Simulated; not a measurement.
Computed with an electronic-structure code, DFT PBE, scalar-relativistic, plane waves, PAW. Settings: cutoff 420 eV, Γ-centred meshes spaced at most about 0.3 Å⁻¹ (2π included), Gaussian smearing. No spin polarisation in the final relaxations.

These are static total energies at zero pressure.

Two forms of MgZn₂O₃ were relaxed alike.

A.

```
Mg Zn O
1.0
    -1.52417    1.52417    6.44979
     1.52417   -1.52417    6.44979
     1.52417    1.52417   -6.44979
Mg Zn O
1 2 3
Direct
  0.50000 0.50000 0.00000
  0.83265 0.83265 0.00000
  0.16735 0.16735 0.00000
  0.00000 0.00000 0.00000
  0.66539 0.66539 0.00000
  0.33461 0.33461 0.00000
```

B.

```
Mg Zn O
1.0
     3.26760    0.00000    0.00000
    -1.63380    2.82982    0.00000
     0.00000    0.00000    7.96447
Mg Zn O
1 2 3
Direct
  0.33333 0.66667 0.33045
  0.00000 0.00000 0.00186
  0.66667 0.33333 0.66660
  0.00000 0.00000 0.25268
  0.66667 0.33333 0.91747
  0.33333 0.66667 0.58094
```

Problem. Which form is favoured at zero pressure, and by what margin per atom?

Solution. B is lower, by 67 meV/atom. A has Mg and Zn ordered on rock salt sites, space group I4/mmm (No. 139), 10.0 Å³/atom and a gap of 1.44 eV on its mesh; B has Mg and Zn ordered on zinc blende sites, space group P3m1 (No. 156), 12.3 Å³/atom and a gap of 1.24 eV. Counting O atoms around Mg and Zn (those within 1.25 times the shortest such distance or 1.15 times the sum of covalent radii), A has Mg 6, Zn 6 and B has Mg 4, Zn 4. The lower one is the more open, so pressure narrows the difference. In A, Mg is surrounded by 6 O at 2.13–2.16 Å; around Zn lie 6 O at 2.16 Å; O on a site of symmetry 4/mmm is surrounded by 4 Mg at 2.16 Å and 2 Zn at 2.16 Å; 1 more site not described. In B, Mg has 4 O at 1.99–2.00 Å; around Zn on its first site lie 4 O at 2.00 Å; around O on its first site lie 3 Mg at 1.99 Å and 1 Zn at 2.00 Å; 3 more sites not described. Both come from invented guesses.

Kohn–Sham gaps at this level usually fall short of measured ones. With atoms moved at random, P3m1 came back. Other cells relaxed within their symmetry can be saddle points.

Run times: of two of the runs behind this (PBE cell relaxation; inputs of 6 atoms), the shorter took 88 s of wall time and the longer 2.3 min, on one thread of AMD EPYC (Zen 3). Launch command: `dft run input.yaml --threads 1 --pin off --max-ram 2560MiB --backend cpu --events-out ev --progress --plain --runs-dir out`. The hosts were shared with other jobs. The program was a development build.
